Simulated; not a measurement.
Method: DFT PBE, scalar-relativistic, plane waves, PAW. Settings: cutoff 420 eV, Γ-centred meshes spaced at most about 0.3 Å⁻¹, and about 0.25 Å⁻¹ or finer for metals (2π included), Gaussian smearing. No spin polarisation in the final relaxations.

These are static total energies at zero pressure. All come from trial cells, and lower structures may exist.

Question: Which of these relaxed structures of Zn₂GeN₂ is the lowest in energy?
A.

Space group I4/mmm (No. 139). a = 3.512 Å, b = 3.512 Å, c = 10.678 Å, α = 90.00°, β = 90.00°, γ = 90.00°
```tsv
atom	site	symmetry	x	y	z
Zn	4d	-4m2	0.0000	0.5000	0.2500
Ge	2a	4/mmm	0.0000	0.0000	0.0000
N	4e	4mm	0.0000	0.0000	0.3604
```

B.

Space group P-3m1 (No. 164). a = 3.463 Å, b = 3.463 Å, c = 6.083 Å, α = 90.00°, β = 90.00°, γ = 120.00°
```csv
atom,site,symmetry,x,y,z
Zn,2d,3m.,0.3333,0.6667,0.3471
Ge,1a,-3m.,0.0000,0.0000,0.0000
N,2d,3m.,0.3333,0.6667,0.7311
```

C.

Space group P-3m1 (No. 164). a = 4.239 Å, b = 4.239 Å, c = 10.934 Å, α = 90.00°, β = 90.00°, γ = 120.00°
```
atom  site  symmetry       x       y       z
  Zn    2d       3m. 0.3333  0.6667  0.4362
  Ge    1b      -3m. 0.0000  0.0000  0.5000
   N    2c       3m. 0.0000  0.0000  0.9496
```

D.

Space group I4/mmm (No. 139). a = 3.985 Å, b = 3.985 Å, c = 8.181 Å, α = 90.00°, β = 90.00°, γ = 90.00°
```
atom  site  symmetry       x       y       z
  Zn    4e       4mm  0.0000  0.0000  0.3292
  Ge    2a     4/mmm  0.0000  0.0000  0.0000
   N    4d      -4m2  0.0000  0.5000  0.2500
```

Answer: C. It has space group P-3m1 (No. 164); the next, B, with space group P-3m1 (No. 164), lies 217 meV/atom higher. The shortest distance is 1.10 Å (N–N) in the lowest and 2.06 Å (Zn–N) in the next. The lowest holds N–N pairs as short as in free N₂ molecules (shortest 1.10 Å); in the next the shortest N–N distance is 3.45 Å. Even the lowest lies +0.25 eV/atom against the elements.

No dispersion correction is applied, so the spacing and binding between layers, chains or molecules are poorly described (P-3m1 at 34.0 Å³/atom), and this can change margins and order among such cells. Cells relaxed within their symmetry can be saddle points. Some structure types and database cells were kept out of the candidates from the start, so a known form may be missing.

Time and hardware: 4 of the runs behind this (PBE cell relaxation; inputs of 5 atoms) took 76 s to 6.1 min of wall time each, on one thread of Intel Xeon at 2.5 GHz (Skylake/Cascade Lake). Launch command: `dft run input.yaml --threads 1 --pin off --max-ram 2560MiB --backend cpu --events-out ev --progress --plain --runs-dir out`. The hosts were shared with other jobs. The program was a development build.
